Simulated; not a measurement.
# Equation of state of yttrium, simple cubic

Theory: DFT, revPBE, plane waves (420 eV) with PAW, scalar-relativistic. (PAW data from PBE, frozen cores regenerated.)

The cell is scaled uniformly from the relaxed one, with fractional coordinates and shape fixed. Energies are extrapolated to zero smearing, pressures are those at the given smearing. Magnetic state: spin not included.

```csv
V (Å³/atom),E − E₀ (meV/atom),P (GPa)
31.922,42.6,3.79
33.373,16.3,2.28
34.824,2.9,1.00
36.275,0.2,-0.08
37.726,6.5,-0.99
39.177,20.3,-1.75
40.628,40.3,-2.41
```

Problem. Fit a third-order Birch-Murnaghan equation.

Solution. V₀ = 35.94 Å³/atom, B₀ = 25 GPa, B₀′ = 3.5.

Time and hardware: 7 timed runs behind this (revPBE equation of state) took 0.67 to 1.2 s of wall time each (median 0.91 s), on 2 threads of Arm Neoverse V1. The hosts were shared, and the program was a development build.
